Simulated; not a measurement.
Tubes are rolled from the relaxed AlP monolayer (P3m1, bond 2.26 Å, gap on the mesh 2.29 eV), with Al inside where it is buckled; atoms and period are relaxed, and energies count from the flat sheet.

These are results of DFT PBEsol, scalar-relativistic, plane waves, PAW, not measurements.

Cutoff 420 eV, Gaussian smearing of 0.05 eV, energies at zero smearing, symmetry of each start kept, no spin polarisation.

| start | atoms | k mesh | excess energy (meV/atom) | period (Å) | mean diameter (Å) | gap on the mesh (eV) | highest filled level or Fermi level under vacuum (eV) |
| --- | --- | --- | --- | --- | --- | --- | --- |
| (6,0) | 24 | 1×1×7 | -49.0 | 6.514 | 7.60 | 1.71 | 5.93 |
| (3,3) | 12 | 1×1×12 | -63.1 | 3.800 | 6.49 | 2.27 | 5.90 |

The gap is read on a mesh, which can miss the band edges, so it can be too wide.

Cost: 2 runs of about 6.9 core-minutes in all, on Intel Xeon 6975P-C (Granite Rapids) (shared hosts).